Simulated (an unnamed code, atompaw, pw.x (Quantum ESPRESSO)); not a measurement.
Ti (Z = 22): does the PAW (atompaw) potential hold in the solid?

```json
{"Element": "Ti (Z = 22)", "Generator": "atompaw 4.2.0.5", "Type": "PAW", "Functional": "PBEsol", "Relativity": "scalar-relativistic", "Frozen core": "[Ar]", "Valence charge": "4", "Reference configuration": "3d2 4s1 4p1", "Partial waves": "4s (bound): rc 2.70 bohr; 4s channel at 2.9 Ry: rc 3.00 bohr; 4p (bound): rc 3.00 bohr; 4p channel at 0.2 Ry: rc 3.00 bohr; 3d (bound): rc 3.00 bohr; 3d channel at -0.1 Ry: rc 2.40 bohr", "Local potential": "troulliermartins scheme with l = 3 at 1 Ry, radius 2.30 bohr", "Core correction": "smooth core density matched at 2.15 bohr", "Augmentation charge": "sinc compensation charge, radius 2.75 bohr; PAW radius 3.00 bohr; waves and projectors: custom rrkj gramschmidtortho"}
```

Crystal test: fcc Ti in pw.x 7.5, no spin, 14³ k-points, Fermi–Dirac smearing 0.01 Ry, cutoffs 40/400 Ry. The reference is all-electron LAPW (unnamed code) with the same functional, mesh and smearing; V0 and B0 come from Birch–Murnaghan fits to the pressures at five volumes. Errors are pseudo minus all-electron; Δ is the rms difference of the E(V) curves that follow from these fits, minima aligned, over ±6 % about the mean V0. Mesh and smearing are coarse, so the numbers serve the comparison and aren't converged zero-temperature values; the lattice is a test structure that the element need not adopt.

All-electron: a0 = 4.062 Å (V0 = 16.76 Å³/atom), B0 = 113.1 GPa.

Question: How far does the potential miss the all-electron equation of state?

Answer: mean pressure error (GPa): +0.99; a0 (Å): 4.074; a0 error (%): +0.28; B0 error (%): +4.2; Δ (meV/atom): 3.7. The largest radius (3.00 bohr) exceeds half the bond length (2.72 bohr), so the spheres overlap, which is one possible source of error among others. The logarithmic derivative shows an extra or strongly shifted pseudo pole above the reference energy (s near 0.46 Ry).

| V (Å³/atom) | P all-electron (GPa) | P pseudo (GPa) |
| --- | --- | --- |
| 16.001 | 5.66 | 7.08 |
| 16.422 | 2.38 | 3.57 |
| 16.843 | -0.56 | 0.41 |
| 17.264 | -3.19 | -2.42 |
| 17.685 | -5.55 | -4.94 |

Question: At the middle volume, how do free energy and pressure move when the wave cutoff is lowered (ecutrho held at 400 Ry)?

Answer:

| cutoff (Ry) | shift of F (meV/atom) | shift of P (GPa) |
| --- | --- | --- |
| 18 | +30.8 | -1.60 |
| 24 | +6.1 | +0.10 |
| 32 | +0.4 | -0.03 |

The run at the middle volume (104 k-points, 9 iterations) took about 8.7 s on one core of a shared host (Intel(R) Xeon(R) 6975P-C, 192 threads, 744 GiB, load 60).
